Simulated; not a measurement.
# Pd45 slab, HPd45 slab: relaxing the atoms and phonons, part 3 of 3

The task, for Pd45 slab, HPd45 slab: 5 runs in a chain (relaxing the atoms and phonons).

DFT r2SCAN, scalar-relativistic, plane waves, PAW.

## (4) Phonons

It takes the final geometry of step 3.

input.yaml reads:

```yaml
crystal:
  lattice:
    - [8.2731493399, 0.0, 0.0]
    - [4.1365746699, 7.1647574976, 0.0]
    - [0.0, 0.0, 22.0066641994]
  atoms:
    - { symbol: Pd, position: [-0.1111111111, 0.2222222222, 0.2272039031] }
    - { symbol: Pd, position: [0.2222222222, 0.2222222222, 0.2272039031] }
    - { symbol: Pd, position: [0.5555555556, 0.2222222222, 0.2272039031] }
    - { symbol: Pd, position: [-0.1111111111, 0.5555555556, 0.2272039031] }
    - { symbol: Pd, position: [0.2222222222, 0.5555555556, 0.2272039031] }
    - { symbol: Pd, position: [0.5555555556, 0.5555555556, 0.2272039031] }
    - { symbol: Pd, position: [-0.1111111111, 0.8888888889, 0.2272039031] }
    - { symbol: Pd, position: [0.2222222222, 0.8888888889, 0.2272039031] }
    - { symbol: Pd, position: [0.5555555556, 0.8888888889, 0.2272039031] }
    - { symbol: Pd, position: [0.0, 0.0, 0.3295213661] }
    - { symbol: Pd, position: [0.3333333333, 0.0, 0.3295213661] }
    - { symbol: Pd, position: [0.6666666667, 0.0, 0.3295213661] }
    - { symbol: Pd, position: [0.0, 0.3333333333, 0.3295213661] }
    - { symbol: Pd, position: [0.3333333333, 0.3333333333, 0.3295213661] }
    - { symbol: Pd, position: [0.6666666667, 0.3333333333, 0.3295213661] }
    - { symbol: Pd, position: [0.0, 0.6666666667, 0.3295213661] }
    - { symbol: Pd, position: [0.3333333333, 0.6666666667, 0.3295213661] }
    - { symbol: Pd, position: [0.6666666667, 0.6666666667, 0.3295213661] }
    - { symbol: Pd, position: [0.1111111111, 0.1111111111, 0.431983383] }
    - { symbol: Pd, position: [0.4443539109, 0.1110205692, 0.4318348039] }
    - { symbol: Pd, position: [0.7779588533, 0.1110205692, 0.4318348039] }
    - { symbol: Pd, position: [0.1110205692, 0.4443539109, 0.4318348039] }
    - { symbol: Pd, position: [0.4444444444, 0.4444444444, 0.4316935355] }
    - { symbol: Pd, position: [0.7779588533, 0.4443539109, 0.4318348039] }
    - { symbol: Pd, position: [0.1110205692, 0.7779588533, 0.4318348039] }
    - { symbol: Pd, position: [0.4443539109, 0.7779588533, 0.4318348039] }
    - { symbol: Pd, position: [0.7777777778, 0.7777777778, 0.4311747309] }
    - { symbol: Pd, position: [-0.1109580004, 0.2221456669, 0.5345640715] }
    - { symbol: Pd, position: [0.2221456669, 0.2221456669, 0.5345640715] }
    - { symbol: Pd, position: [0.5555718353, 0.2221896627, 0.5338568151] }
    - { symbol: Pd, position: [-0.1110766276, 0.5554865886, 0.5340742428] }
    - { symbol: Pd, position: [0.2221896627, 0.5555718353, 0.5338568151] }
    - { symbol: Pd, position: [0.5555718353, 0.5555718353, 0.5338568151] }
    - { symbol: Pd, position: [-0.1110766276, 0.8889233724, 0.5340742428] }
    - { symbol: Pd, position: [0.2221456669, 0.8890419996, 0.5345640715] }
    - { symbol: Pd, position: [0.5554865886, 0.8889233724, 0.5340742428] }
    - { symbol: Pd, position: [-0.0019188369, -0.0019188369, 0.6385531287] }
    - { symbol: Pd, position: [0.3371710071, -0.0019188369, 0.6385531287] }
    - { symbol: Pd, position: [0.6666155603, 0.0001022126, 0.6368450032] }
    - { symbol: Pd, position: [-0.0019188369, 0.3371710071, 0.6385531287] }
    - { symbol: Pd, position: [0.3341840943, 0.3341840943, 0.6369476662] }
    - { symbol: Pd, position: [0.6649651448, 0.3341840943, 0.6369476662] }
    - { symbol: Pd, position: [0.0001022126, 0.6666155603, 0.6368450032] }
    - { symbol: Pd, position: [0.3341840943, 0.6649651448, 0.6369476662] }
    - { symbol: Pd, position: [0.6666155603, 0.6666155603, 0.6368450032] }
    - { symbol: H, position: [0.1111111111, 0.1111111111, 0.6733578157] }
scf:
  occupations: { method: methfessel_paxton, width: 0.1 }
output:
  forces: true
  stress: false
  eigenvalues: true
hamiltonian:
  xc: r2scan
kpoints:
  mp_grid: { grid: [5, 5, 1] }
phonons:
  supercell: [1, 1, 1]
  displaced_sites: [45]
```

Launch:

```bash
$ dft run input.yaml --threads 8 --pin off --max-ram 16384MiB --backend cpu --events-out ev --progress --plain --runs-dir out
```

Log, cut to the lines that bear on the results:

```text
Warning: RAYON_NUM_THREADS=8 ignored (pool sized by the plan → 8); use --threads N
[...]
Pseudopotentials: kind: paw
Pseudopotential: Pd, paw, valence charge 18, recommended cutoff 500 eV (meta_gga), Pd.paw
Pseudopotential: H, paw, valence charge 1, recommended cutoff 500 eV (meta_gga), H.paw
Functional definition: r2SCAN
[...]
Crystal: 46 atoms, lattice volume = 1304.447 Å³
[...]
  largest component of a force at the reference: 7.6e-3 eV/Å on a named site, 1.0e-1 eV/Å on a site at rest
  frequencies among the named sites at Γ of the cell (cm⁻¹): 845.56 845.56 965.18
  unstable modes among the named sites: 0
  frequencies as built, with no sum rule (cm⁻¹): 845.57 845.57 965.19
  zero-point energy: 0.164670 eV/cell   skipped modes (ω ≤ 0): 0
  not written: the harmonic force-constant file, the file of eigenvectors (these modes' are written with the force constants), the density of states and the dispersion, which are of every site
```

Wall time 7 min (8 threads of AMD EPYC 9R45 (Zen 5), shared host); peak memory 12 GiB.

## (5) Relaxing the atoms

Against the reference cell of the series, H added.

input.yaml reads:

```yaml
crystal:
  lattice:
    - [8.2731493399, 0.0, 0.0]
    - [4.1365746699, 7.1647574976, 0.0]
    - [0.0, 0.0, 22.0066641994]
  atoms:
    - { symbol: Pd, position: [-0.1111111111, 0.2222222222, 0.2272039031] }
    - { symbol: Pd, position: [0.2222222222, 0.2222222222, 0.2272039031] }
    - { symbol: Pd, position: [0.5555555556, 0.2222222222, 0.2272039031] }
    - { symbol: Pd, position: [-0.1111111111, 0.5555555556, 0.2272039031] }
    - { symbol: Pd, position: [0.2222222222, 0.5555555556, 0.2272039031] }
    - { symbol: Pd, position: [0.5555555556, 0.5555555556, 0.2272039031] }
    - { symbol: Pd, position: [-0.1111111111, 0.8888888889, 0.2272039031] }
    - { symbol: Pd, position: [0.2222222222, 0.8888888889, 0.2272039031] }
    - { symbol: Pd, position: [0.5555555556, 0.8888888889, 0.2272039031] }
    - { symbol: Pd, position: [0.0, 0.0, 0.3295213661] }
    - { symbol: Pd, position: [0.3333333333, 0.0, 0.3295213661] }
    - { symbol: Pd, position: [0.6666666667, 0.0, 0.3295213661] }
    - { symbol: Pd, position: [0.0, 0.3333333333, 0.3295213661] }
    - { symbol: Pd, position: [0.3333333333, 0.3333333333, 0.3295213661] }
    - { symbol: Pd, position: [0.6666666667, 0.3333333333, 0.3295213661] }
    - { symbol: Pd, position: [0.0, 0.6666666667, 0.3295213661] }
    - { symbol: Pd, position: [0.3333333333, 0.6666666667, 0.3295213661] }
    - { symbol: Pd, position: [0.6666666667, 0.6666666667, 0.3295213661] }
    - { symbol: Pd, position: [0.1111111111, 0.1111111111, 0.4318388291] }
    - { symbol: Pd, position: [0.4444444444, 0.1111111111, 0.4318388291] }
    - { symbol: Pd, position: [0.7777777778, 0.1111111111, 0.4318388291] }
    - { symbol: Pd, position: [0.1111111111, 0.4444444444, 0.4318388291] }
    - { symbol: Pd, position: [0.4444444444, 0.4444444444, 0.4318388291] }
    - { symbol: Pd, position: [0.7777777778, 0.4444444444, 0.4318388291] }
    - { symbol: Pd, position: [0.1111111111, 0.7777777778, 0.4318388291] }
    - { symbol: Pd, position: [0.4444444444, 0.7777777778, 0.4318388291] }
    - { symbol: Pd, position: [0.7777777778, 0.7777777778, 0.4318388291] }
    - { symbol: Pd, position: [-0.1111111111, 0.2222222222, 0.5341562921] }
    - { symbol: Pd, position: [0.2222222222, 0.2222222222, 0.5341562921] }
    - { symbol: Pd, position: [0.5555555556, 0.2222222222, 0.5341562921] }
    - { symbol: Pd, position: [-0.1111111111, 0.5555555556, 0.5341562921] }
    - { symbol: Pd, position: [0.2222222222, 0.5555555556, 0.5341562921] }
    - { symbol: Pd, position: [0.5555555556, 0.5555555556, 0.5341562921] }
    - { symbol: Pd, position: [-0.1111111111, 0.8888888889, 0.5341562921] }
    - { symbol: Pd, position: [0.2222222222, 0.8888888889, 0.5341562921] }
    - { symbol: Pd, position: [0.5555555556, 0.8888888889, 0.5341562921] }
    - { symbol: Pd, position: [0.0, 0.0, 0.6364737551] }
    - { symbol: Pd, position: [0.3333333333, 0.0, 0.6364737551] }
    - { symbol: Pd, position: [0.6666666667, 0.0, 0.6364737551] }
    - { symbol: Pd, position: [0.0, 0.3333333333, 0.6364737551] }
    - { symbol: Pd, position: [0.3333333333, 0.3333333333, 0.6364737551] }
    - { symbol: Pd, position: [0.6666666667, 0.3333333333, 0.6364737551] }
    - { symbol: Pd, position: [0.0, 0.6666666667, 0.6364737551] }
    - { symbol: Pd, position: [0.3333333333, 0.6666666667, 0.6364737551] }
    - { symbol: Pd, position: [0.6666666667, 0.6666666667, 0.6364737551] }
    - { symbol: H, position: [0.2222222222, 0.2222222222, 0.6773704576] }
scf:
  occupations: { method: methfessel_paxton, width: 0.1 }
output:
  forces: true
  stress: false
  eigenvalues: true
hamiltonian:
  xc: r2scan
kpoints:
  mp_grid: { grid: [5, 5, 1] }
relax:
  f_tol: 0.02
  adjacent_minimum: "off"
  constraints:
    - { sites: [0, 1, 2, 3, 4, 5, 6, 7, 8, 9, 10, 11, 12, 13, 14, 15, 16, 17] }
```

Launch:

```bash
$ dft run input.yaml --threads 8 --pin off --max-ram 16384MiB --backend cpu --events-out ev --progress --plain --runs-dir out
```

Log, cut to the lines that bear on the results:

```text
Warning: RAYON_NUM_THREADS=8 ignored (pool sized by the plan → 8); use --threads N
[...]
[... 4 set-up lines as earlier in the session ...]
[...]
Crystal: 46 atoms, lattice volume = 1304.447 Å³
[...]
    - { symbol: Pd, position: [0.334942719795405, 0.3349427197954052, 0.6392966741353519] }
    - { symbol: Pd, position: [0.6666323729072816, 0.33340192085210313, 0.6368524042637911] }
    - { symbol: Pd, position: [-0.0005375824969159892, 0.6677418316604985, 0.6365721711701885] }
    - { symbol: Pd, position: [0.333401920852103, 0.6666323729072817, 0.6368524042637911] }
    - { symbol: Pd, position: [0.6666323729072817, 0.6666323729072817, 0.6368524042637911] }
    - { symbol: H, position: [0.22222222222222215, 0.2222222222222222, 0.6742512810189208] }
```

Run time: 4 min. Hardware: 8 threads of AMD EPYC 9R45 (Zen 5), shared host; peak memory 10 GiB.

Relaxation path:

| step | energy from step 1 (eV/cell) | largest force component (eV/Å) |
| --- | --- | --- |
| 1 | 0.0000 | 0.3783 |
| 2 | -0.0454 | 0.1148 |
| 3 | -0.0504 | 0.0131 |
| 4 | -0.0504 | 0.0131 |

Step 1 is the start.

## (6) Phonons

It takes the final geometry of step 5.

input.yaml reads:

```yaml
crystal:
  lattice:
    - [8.2731493399, 0.0, 0.0]
    - [4.1365746699, 7.1647574976, 0.0]
    - [0.0, 0.0, 22.0066641994]
  atoms:
    - { symbol: Pd, position: [-0.1111111111, 0.2222222222, 0.2272039031] }
    - { symbol: Pd, position: [0.2222222222, 0.2222222222, 0.2272039031] }
    - { symbol: Pd, position: [0.5555555556, 0.2222222222, 0.2272039031] }
    - { symbol: Pd, position: [-0.1111111111, 0.5555555556, 0.2272039031] }
    - { symbol: Pd, position: [0.2222222222, 0.5555555556, 0.2272039031] }
    - { symbol: Pd, position: [0.5555555556, 0.5555555556, 0.2272039031] }
    - { symbol: Pd, position: [-0.1111111111, 0.8888888889, 0.2272039031] }
    - { symbol: Pd, position: [0.2222222222, 0.8888888889, 0.2272039031] }
    - { symbol: Pd, position: [0.5555555556, 0.8888888889, 0.2272039031] }
    - { symbol: Pd, position: [0.0, 0.0, 0.3295213661] }
    - { symbol: Pd, position: [0.3333333333, 0.0, 0.3295213661] }
    - { symbol: Pd, position: [0.6666666667, 0.0, 0.3295213661] }
    - { symbol: Pd, position: [0.0, 0.3333333333, 0.3295213661] }
    - { symbol: Pd, position: [0.3333333333, 0.3333333333, 0.3295213661] }
    - { symbol: Pd, position: [0.6666666667, 0.3333333333, 0.3295213661] }
    - { symbol: Pd, position: [0.0, 0.6666666667, 0.3295213661] }
    - { symbol: Pd, position: [0.3333333333, 0.6666666667, 0.3295213661] }
    - { symbol: Pd, position: [0.6666666667, 0.6666666667, 0.3295213661] }
    - { symbol: Pd, position: [0.1112542427, 0.1112542427, 0.4319945739] }
    - { symbol: Pd, position: [0.4441581814, 0.1112542427, 0.4319945739] }
    - { symbol: Pd, position: [0.7777823396, 0.1111019875, 0.4313932425] }
    - { symbol: Pd, position: [0.1112542427, 0.4441581814, 0.4319945739] }
    - { symbol: Pd, position: [0.4443147726, 0.4443147726, 0.4318692012] }
    - { symbol: Pd, position: [0.7780371215, 0.4443147726, 0.4318692012] }
    - { symbol: Pd, position: [0.1111019875, 0.7777823396, 0.4313932425] }
    - { symbol: Pd, position: [0.4443147726, 0.7780371215, 0.4318692012] }
    - { symbol: Pd, position: [0.7777823396, 0.7777823396, 0.4313932425] }
    - { symbol: Pd, position: [-0.1112987121, 0.2225441275, 0.5341201181] }
    - { symbol: Pd, position: [0.2222222222, 0.2222222222, 0.5352414298] }
    - { symbol: Pd, position: [0.5554212513, 0.2225441275, 0.5341201181] }
    - { symbol: Pd, position: [-0.1112987121, 0.5554212513, 0.5341201181] }
    - { symbol: Pd, position: [0.2225441275, 0.5554212513, 0.5341201181] }
    - { symbol: Pd, position: [0.5555555556, 0.5555555556, 0.5338429377] }
    - { symbol: Pd, position: [-0.1111111111, 0.8888888889, 0.5334631266] }
    - { symbol: Pd, position: [0.2225441275, 0.8887012879, 0.5341201181] }
    - { symbol: Pd, position: [0.5554212513, 0.8887012879, 0.5341201181] }
    - { symbol: Pd, position: [-0.0005375825, -0.0005375825, 0.6365721712] }
    - { symbol: Pd, position: [0.3349427198, -0.0032187729, 0.6392966741] }
    - { symbol: Pd, position: [0.6677418317, -0.0005375825, 0.6365721712] }
    - { symbol: Pd, position: [-0.0032187729, 0.3349427198, 0.6392966741] }
    - { symbol: Pd, position: [0.3349427198, 0.3349427198, 0.6392966741] }
    - { symbol: Pd, position: [0.6666323729, 0.3334019209, 0.6368524043] }
    - { symbol: Pd, position: [-0.0005375825, 0.6677418317, 0.6365721712] }
    - { symbol: Pd, position: [0.3334019209, 0.6666323729, 0.6368524043] }
    - { symbol: Pd, position: [0.6666323729, 0.6666323729, 0.6368524043] }
    - { symbol: H, position: [0.2222222222, 0.2222222222, 0.674251281] }
scf:
  occupations: { method: methfessel_paxton, width: 0.1 }
output:
  forces: true
  stress: false
  eigenvalues: true
hamiltonian:
  xc: r2scan
kpoints:
  mp_grid: { grid: [5, 5, 1] }
phonons:
  supercell: [1, 1, 1]
  displaced_sites: [45]
```

Launch:

```bash
$ dft run input.yaml --threads 8 --pin off --max-ram 16384MiB --backend cpu --events-out ev --progress --plain --runs-dir out
```

Log, cut to the lines that bear on the results:

```text
Warning: RAYON_NUM_THREADS=8 ignored (pool sized by the plan → 8); use --threads N
[...]
[... 4 set-up lines as earlier in the session ...]
[...]
Crystal: 46 atoms, lattice volume = 1304.447 Å³
[...]
  largest component of a force at the reference: 3.2e-3 eV/Å on a named site, 1.1e-1 eV/Å on a site at rest
  frequencies among the named sites at Γ of the cell (cm⁻¹): 812.18 812.18 968.18
  unstable modes among the named sites: 0
  frequencies as built, with no sum rule (cm⁻¹): 812.19 812.19 968.21
  zero-point energy: 0.160717 eV/cell   skipped modes (ω ≤ 0): 0
  not written: the harmonic force-constant file, the file of eigenvectors (these modes' are written with the force constants), the density of states and the dispersion, which are of every site
```

It took 6.5 min on 8 threads of AMD EPYC 9R45 (Zen 5), shared host; peak memory 12 GiB.

## (7) The runs side by side

What follows sums up all 3 parts.

| step | system | energy above the lowest (eV) | gap on the mesh (eV) | time |
| --- | --- | --- | --- | --- |
| 2 | Pd45 slab | n/a | 0.00 | 2.8 min |
| 3 | HPd45 slab | 0.000 | 0.00 | 3.5 min |
| 5 | HPd45 slab | 0.056 | 0.00 | 4 min |

Energies compare only among runs of one formula, size, charge, level and basis; each such set counts from its lowest member.

| quantity | value |
| --- | --- |
| highest modes with the other atoms held (step 4) | 846, 846, 965 cm⁻¹ |
| highest modes with the other atoms held (step 6) | 812, 812, 968 cm⁻¹ |

**Reading.** The modes of step 4 move 1 of the 46 atoms alone, the rest held, so they are local, harmonic estimates and the soft ones are least sound. The modes of step 6 move 1 of the 46 atoms alone, the rest held, so they are local, harmonic estimates and the soft ones are least sound.
